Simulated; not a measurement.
**Energy, volume and coordination in Si5Te**

All numbers below come from an electronic-structure code, DFT PBE, scalar-relativistic, plane waves, PAW. Settings: cutoff 420 eV, Γ-centred meshes spaced at most about 0.3 Å⁻¹, and about 0.25 Å⁻¹ or finer for metals (2π included), Gaussian smearing. No spin polarisation.

These are static total energies at zero pressure. Rows are sorted by volume; energies count from the lowest form computed. Coordination counts Si atoms around Te (those within 1.25 times the shortest such distance or 1.15 times the sum of covalent radii, 1.27 where that leaves under three; a plus sign parts nearer from farther groups; the shortest distance is added where it exceeds 1.18 times the sum of covalent radii).

| row | form | source | atoms | coordination | V (Å³/atom) | gap on mesh (eV) | ΔE (meV/atom) |
| --- | --- | --- | --- | --- | --- | --- | --- |
| 1 | F-43m | invented | 6 | Te 16 from 3.1 Å | 17.5 | 0 | 238 |
| 2 | CaCu5 type, P6/mmm | invented | 6 | Te 6+12 from 3.0 Å | 17.7 | 0 | 163 |
| 3 | P4/mmm | invented | 6 | Te 10 from 3.4 Å | 18.1 | 0 | 43 |
| 4 | P-62m | invented | 6 | Te 6+6 | 18.3 | 0 | 0 |
| 5 | P4/mmm | invented | 6 | Te 8 from 3.1 Å | 18.8 | 0 | 41 |
| 6 | P6/mmm | invented | 6 | Te 6+18 from 4.1 Å | 25.6 | 0 | ? |

The cell of row 6:

```yaml
crystal:
  lattice:
    - [8.25530, 0.00000, 0.00000]
    - [-4.12765, 7.14930, 0.00000]
    - [0.00000, 0.00000, 2.60410]
  atoms:
    - { symbol: Si, position: [0.50000, 0.00000, 0.00000] }
    - { symbol: Si, position: [0.00000, 0.50000, 0.00000] }
    - { symbol: Si, position: [0.50000, 0.50000, 0.00000] }
    - { symbol: Si, position: [0.33333, 0.66667, 0.00000] }
    - { symbol: Si, position: [0.66667, 0.33333, 0.00000] }
    - { symbol: Te, position: [0.00000, 0.00000, 0.00000] }
```

Question: How far above the lowest form does the open row lie?

Answer: 0.32 eV/atom, which puts it above row 1, the highest in the table. Counting Si atoms around Te, row 6 has Te 6+18 from 4.1 Å and the lowest form (row 4) has Te 6+6. Row 6 holds Si–Si nets (shortest 2.38 Å) and Te–Te chains (shortest 2.60 Å); the lowest form (row 4) holds Si–Si bonds in all directions (shortest 2.54 Å).

An observed structure of this formula, if there is one, may be missing.

Spin–orbit coupling, which can matter for Te, is left out. Even the lowest of the cells shown lies +0.43 eV/atom against the elements. Cells relaxed within their symmetry can be saddle points. Some structure types and database cells were kept out of the candidates from the start, so a known form may be missing.

The open row pays for its volume without gaining Te–Si bonds: its 6+18 silicon neighbours start at 4.1 Å, so the count describes a channel around Te, not a bonding shell. Along the channel, Te and Si share one short repeat. At 2.60 Å it squeezes the Te–Te contacts below a normal single bond, yet leaves the Si–Si contacts between the nets stretched. This mismatch, together with the missing heteronuclear bonding, probably accounts for much of the 0.32 eV/atom. A straight, evenly spaced chain also suits Te poorly, since its p orbitals favour the bent chains of the element.

Density alone does not decide the order, as the energy rises on both sides of row 4. That row is the only one where Si comes reasonably close to Te, which suggests that Te–Si contact helps to stabilise it. Even so, its crowded, metallic packing gives up the directional, electron-precise bonding of both elements, consistent with its position at +0.43 eV/atom against them.
